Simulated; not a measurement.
**Sb started on a Ga site and a Ga vacancy, 5.66 Å apart on the ideal sites in zincblende GaAs, 63 atoms, charge +1**

All numbers come from an electronic-structure code (PAW, plane waves, no spin–orbit coupling) at the single k point (¼, ¼, ¼) without its symmetry partners. The atoms were relaxed with PBEsol in a fixed cell; other functionals are single points on those atoms unless said otherwise. The valence top and gap of the host come from its small cell on a dense mesh, with the band extrema sought between the mesh points, lined up by the mean potential, PBEsol gap 0.42 eV, r²SCAN gap 0.99 eV. The charge correction uses an assumed dielectric constant of 12.9.

Cell: a = 11.320 Å, b = 11.320 Å, c = 11.320 Å, α = 90.00°, β = 90.00°, γ = 90.00°.

Nearest atoms after relaxation, from the placed atom (for vacancies from the middle of the vacant sites): As at 2.62 Å, As at 2.62 Å, As at 2.62 Å, As at 2.63 Å.

Chemical potentials μ are those of reference phases of the elements at zero temperature by the same functional (the usual solids, diamond for C, grey Sn, and the molecules H2, N2, O2, F2, Cl2, Br2 and S8).

| functional | E(defect) − E(host) − Σ nμ + q·E_VBM (eV) | monopole (eV) | alignment (eV) | formation energy at E_F = VBM (eV) | moment (μB) | wall time, shared host |
| --- | --- | --- | --- | --- | --- | --- |
| PBEsol | 4.05 | 0.14 | -0.05 | 4.14 | 0 (no spin) | 8.1 s on NVIDIA GB200 (relaxation) |

Estimate the formation energy and moment that r²SCAN gives on these atoms.

4.87 eV at E_F = VBM (4.78 eV before the monopole term 0.14 eV and the alignment -0.05 eV), moment 0 (no spin).

How does the monopole term follow by hand for this cubic cell?

q²·α·e²/(4πε₀)/(2εL) with the Madelung constant α = 2.837 and e²/4πε₀ = 14.40 eV·Å: 1 × 2.837 × 14.40 / (2 × 12.9 × 11.320) = 0.14 eV.

r²SCAN one-electron levels near the gap (the ten most localised at most), from the host's valence top, not corrected for the charge's images:

| level (eV) | spin | filling | atoms sharing it | element of the atom with most weight |
| --- | --- | --- | --- | --- |
| -0.05 | both | 1.45 | 21.7 | spread |
| -0.03 | both | 0.55 | 22.2 | spread |
| 0.97 | both | 0.00 | 13.6 | Sb |

The charge may sit partly in a band of the host, at the cell's one k point and not at the band edge; then the formation energy is too high and the charge correction doesn't apply as it stands.

The runs had no spin polarisation though PBEsol leaves holes or close levels at the Fermi level; a state of higher spin may be lower.

All elements are taken at their own reference at once; growth conditions shift these energies, within the limits that competing phases set.

One k point and a cell of this size can leave errors of several tenths of an eV in such numbers.
